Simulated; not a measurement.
**Property card of a NbTe₂ sheet**

The structure comes from a generated guess, relaxed at this level; another structure or a mixture of phases may lie lower.

The calculation used an electronic-structure code, DFT PBE, scalar-relativistic, plane waves, PAW. Cutoff 420 eV; k points 12×12×1 on the computed 3-atom cell (Γ-centred); Gaussian smearing, width 0.10 eV; collinear spin from starting moments 0.5 0.0 0.0 μB.

The sheet is periodic along a and b; c holds vacuum.

```cif
data_structure
_symmetry_space_group_name_H-M 'P 1'
_symmetry_Int_Tables_number 1
_cell_length_a 3.6910
_cell_length_b 3.6910
_cell_length_c 30.9607
_cell_angle_alpha 90.000
_cell_angle_beta 90.000
_cell_angle_gamma 120.000
_cell_volume 365.28
loop_
_atom_site_label
_atom_site_type_symbol
_atom_site_fract_x
_atom_site_fract_y
_atom_site_fract_z
_atom_site_occupancy
Nb1 Nb 0.00000 0.00000 0.29094 1
Te1 Te 0.66667 0.33333 0.23121 1
Te2 Te 0.66667 0.33333 0.35068 1
```

The zero of energy is the elements' standard structures at the same level; no fitted shifts are applied.

```
Layer group                                       : p-6m2 (No. 78)
In-plane cell                                     : a = 3.691 Å, b = 3.691 Å, γ = 120.0°
Area per atom                                     : 3.93 Å²
Thickness between the outermost nuclei            : 3.70 Å
Energy over the elements                          : −0.43 eV/atom
Band gap over mesh and path                       : none (metal or semimetal)
Net moment per atom                               : 0.23 μB
Moment by site                                    : Nb 0.4 μB
Density of states at the Fermi level              : 2.0 states/eV per cell
Löwdin character within 0.5 eV of the Fermi level : Nb 4d 65 %, Te 5p 31 %
Bader charges (e)                                 : Nb1 1.11, Te2 -0.56, Te3 -0.56
```

The last run used collinear spin, a 12×12×1 mesh for its 3-atom cell and Gaussian smearing of 0.10 eV. Spin–orbit coupling, which can matter for Te, is left out. The reference form of Te is held partly by dispersion forces, which this level lacks. The magnetic state reached may not be the lowest. Site moments count only spheres around the atoms; the net moment includes the space between them.

Cost: one of the runs behind this (3 atoms in its input, 3 SCF iterations), needed 2.8 min of wall time on one thread of Arm Neoverse V1, with a peak memory of 0.78 GiB. Launch command: `dft run input.yaml --threads 1 --pin off --max-ram 2048MiB --backend cpu --events-out ev --progress --plain --runs-dir out`. The host was shared, so the time is rough. The program was a development build.
